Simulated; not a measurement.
All numbers below come from an electronic-structure code, DFT PBE, scalar-relativistic, plane waves, PAW. Settings: cutoff 420 eV, Γ-centred meshes spaced at most about 0.3 Å⁻¹, and about 0.25 Å⁻¹ or finer for metals (2π included), Gaussian smearing. No spin polarisation.

These are static total energies at zero pressure.

Compare these two cells of RbP₃, each relaxed at this level.

A.

```xyz
8
Lattice="5.5865 0.0000 0.0000 0.0000 5.5865 0.0000 0.0000 0.0000 5.5865" Properties=species:S:1:pos:R:3 pbc="T T T"
Rb    0.0000    0.0000    0.0000
Rb    2.7932    2.7932    2.7932
P     1.3966    0.0000    2.7932
P     2.7932    4.1899    0.0000
P     4.1899    0.0000    2.7932
P     2.7932    1.3966    0.0000
P     0.0000    2.7932    4.1899
P     0.0000    2.7932    1.3966
```

B.

```xyz
4
Lattice="4.3619 0.0000 0.0000 0.0000 4.3619 0.0000 0.0000 0.0000 4.3619" Properties=species:S:1:pos:R:3 pbc="T T T"
Rb    0.0000    0.0000    0.0000
P     0.0000    2.1810    2.1810
P     2.1810    0.0000    2.1810
P     2.1810    2.1810    0.0000
```

Question: Which would you expect to be lower, and how large is the difference?

Answer: B is lower, by 197 meV/atom. A has the A15 type, space group Pm-3n (No. 223), 21.8 Å³/atom and no gap on its mesh; B has the Cu3Au (L1_2) type, space group Pm-3m (No. 221), 20.7 Å³/atom and no gap. Counting P atoms around Rb (those within 1.25 times the shortest such distance or 1.15 times the sum of covalent radii), A and B both have Rb 12. The denser one is the lower, and pressure would at first widen the difference. Even the lower one lies +0.85 eV/atom against the reference forms of the elements (uncorrected), so neither is stable at this level. Both come from invented guesses. The lowest form computed isn't among them: it has space group R-3m (No. 166), 38.1 Å³/atom and lies 0.95 eV/atom below the best shown.

Cells relaxed within their symmetry can be saddle points. Some types were kept out of the candidates beforehand, so the set may lack a known form.
